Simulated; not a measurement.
All numbers below come from DFT PBE, scalar-relativistic, plane waves, PAW. All cells share a 420 eV cutoff and Γ-centred k meshes spaced about 0.3 Å⁻¹ or finer (0.25 for metals, 2π included). No spin polarisation in the final relaxations.

All energies are static (0 K, no zero-point motion). All come from trial cells, and lower structures may exist.

Question: Which of these relaxed structures of Te3O is the lowest in energy?
A.

```cif
data_structure
_symmetry_space_group_name_H-M 'R-3:H'
_symmetry_Int_Tables_number 148
_cell_length_a 7.4471
_cell_length_b 7.4471
_cell_length_c 15.0952
_cell_angle_alpha 90.000
_cell_angle_beta 90.000
_cell_angle_gamma 120.000
_cell_volume 725.00
loop_
_atom_site_label
_atom_site_type_symbol
_atom_site_symmetry_multiplicity
_atom_site_Wyckoff_symbol
_atom_site_fract_x
_atom_site_fract_y
_atom_site_fract_z
_atom_site_occupancy
Te1 Te 18 f 0.36646 0.97217 0.38646 1
O1 O 6 c 0.33333 0.66667 0.42069 1
```

B.

```cif
data_structure
_symmetry_space_group_name_H-M 'P4/nmm:1'
_symmetry_Int_Tables_number 129
_cell_length_a 3.9021
_cell_length_b 3.9021
_cell_length_c 13.8971
_cell_angle_alpha 90.000
_cell_angle_beta 90.000
_cell_angle_gamma 90.000
_cell_volume 211.60
loop_
_atom_site_label
_atom_site_type_symbol
_atom_site_symmetry_multiplicity
_atom_site_Wyckoff_symbol
_atom_site_fract_x
_atom_site_fract_y
_atom_site_fract_z
_atom_site_occupancy
Te1 Te 2 c 0.50000 0.00000 0.53867 1
Te2 Te 2 c 0.00000 0.50000 0.79161 1
Te3 Te 2 c 0.50000 0.00000 0.90612 1
O1 O 2 a 0.50000 0.50000 0.00000 1
```

C.

```cif
data_structure
_symmetry_space_group_name_H-M 'Amm2'
_symmetry_Int_Tables_number 38
_cell_length_a 7.7904
_cell_length_b 4.3151
_cell_length_c 6.9635
_cell_angle_alpha 90.000
_cell_angle_beta 90.000
_cell_angle_gamma 90.000
_cell_volume 234.09
loop_
_atom_site_label
_atom_site_type_symbol
_atom_site_symmetry_multiplicity
_atom_site_Wyckoff_symbol
_atom_site_fract_x
_atom_site_fract_y
_atom_site_fract_z
_atom_site_occupancy
Te1 Te 4 c 0.22639 0.50000 0.48683 1
Te2 Te 2 b 0.50000 0.50000 0.19645 1
O1 O 2 a 0.00000 0.50000 0.33488 1
```

Answer: A. It has space group R-3 (No. 148); the next, B, with space group P4/nmm (No. 129), lies 42 meV/atom higher. Counting Te atoms around O (those within 1.25 times the shortest such distance or 1.15 times the sum of covalent radii), the lowest has O 3 and the next has O 4. The lowest and the next both hold Te–Te nets.

No dispersion correction is applied, so the spacing and binding between layers, chains or molecules are poorly described (R-3, P4/nmm), and this can change margins and order among such cells. These runs have no spin–orbit coupling, which can matter for Te. Cells relaxed within their symmetry can be saddle points. Some candidate types were left out of the draw beforehand, so a known form may be missing.

Time and hardware: 6 of the runs behind this (PBE cell relaxation; inputs of 4 to 8 atoms) needed 2.8 to 15 min of wall time each (median 5.4 min), on one thread of Intel Xeon at 2.5 GHz (Skylake/Cascade Lake). Launch command: `dft run input.yaml --threads 1 --pin off --max-ram 2560MiB --backend cpu --events-out ev --progress --plain --runs-dir out`. The hosts were shared with other jobs. The program was a development build.
